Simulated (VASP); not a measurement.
Set up this calculation in VASP 6.6.1, as the native input.

| Quantity | Value |
| --- | --- |
| Task | single point |
| Functional | PBE |
| Potentials or basis | VASP PAW PBE potentials, release 64 (Ga_d, O) |
| Cutoff | 520 eV |
| k mesh | 9 × 6 × 6 |
| Occupations | fermi-dirac, width 0.05 eV |
| Spin | no spin polarisation |
| Further INCAR settings | ALGO = Normal; EDIFF = 1e-07; NBANDS = 34 |

The structure of GaO2 lies in POSCAR:

```
GaO2
1.0
    3.6179478800      0.0000000000      0.0000000000
    0.0000000000      4.7447739800      0.0000000000
   -2.9922132700      0.0000000000      4.7761080000
Ga O
2 4
Direct
    0.0000000000      0.5000000000      0.5000000000
    0.0000000000      0.0000000000      0.0000000000
    0.2501110700      0.1994089000      0.7974136500
    0.7498889300      0.6994089000      0.7025863500
    0.2501110700      0.3005911000      0.2974136500
    0.7498889300      0.8005911000      0.2025863500
```

The cell was built by a generator and needn't be a form met in nature.

One way to write it, as run:

INCAR

```
SYSTEM = GaO2
PREC = Accurate ; ENCUT = 520
EDIFF = 1E-7 ; ISMEAR = -1
SIGMA = 0.05 ; LREAL = .FALSE.
LASPH = .TRUE. ; NELM = 80
ALGO = Normal ; ISIF = 2
LWAVE = .FALSE. ; LCHARG = .FALSE.
GGA = PE ; NBANDS = 34
```

KPOINTS

```
regular mesh
0
G
  9 6 6
  0 0 0
```

Potentials or basis: VASP PAW PBE potentials, release 64 (Ga_d, O).

Launch:

```sh
$ cat potpaw_PBE.64/Ga_d/POTCAR potpaw_PBE.64/O/POTCAR > POTCAR
$ mpirun -np 1 vasp_std > vasp.out
```

Results of the run:

```yaml
Pressure: -18.5 GPa
Largest_force: 0.176 eV/Å
Band_gap_on_the_k_mesh: none (metal or under the smearing width)
```

Caveat: so large a pressure means that the cell lies far from this level's equilibrium, or that cutoff or potentials fall short.

Wall time 2.6 min on 1 thread of Intel(R) Xeon(R) 6975P-C (Granite Rapids) (shared host), peak memory 0.36 GiB.
